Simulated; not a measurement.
LuP: from a first guess to the relaxed rocksalt type

First guess:

```yaml
crystal:
  lattice:
    - [0.00000, 2.64535, 2.64535]
    - [2.64535, 0.00000, 2.64535]
    - [2.64535, 2.64535, 0.00000]
  atoms:
    - { symbol: Lu, position: [0.00000, 0.00000, 0.00000] }
    - { symbol: P, position: [0.50000, 0.50000, 0.50000] }
```

These are results of DFT, PBE, PAW with the program's default frozen-core files, scalar-relativistic, not measurements.

Cell and atoms relax within the symmetry of the start on a 12×12×12 k mesh with 0.05 eV Fermi–Dirac smearing.

The start is built from a prototype, known or not as a phase of this compound; the cutoff is 420 eV.

Spin–orbit coupling is left out, though it moves levels of the heavy atoms by tenths of an eV or more.

What is the pressure of the first guess?

14.56 GPa.

What does it relax to?

a = 5.525 Å, b = 5.525 Å, c = 5.525 Å, α = 90.00°, β = 90.00°, γ = 90.00° (conventional cell), 21.08 Å³ per atom:
```
CELL_PARAMETERS angstrom
0.00000 2.76247 2.76247
2.76247 0.00000 2.76247
2.76247 2.76247 0.00000
ATOMIC_POSITIONS crystal
Lu 0.00000 0.00000 0.00000
P 0.50000 0.50000 0.50000
```

How much energy does the relaxation release?

106 meV/atom.

Run time: the run behind this (2 atoms in its input) needed 12 s of wall time on one thread of AMD EPYC 9R14 (Zen 4). Command: `dft run input.yaml --threads 1 --pin off --max-ram 2048MiB --backend cpu --events-out ev --progress --plain --runs-dir out`. The host was shared, so the time is rough. The program was a development build.
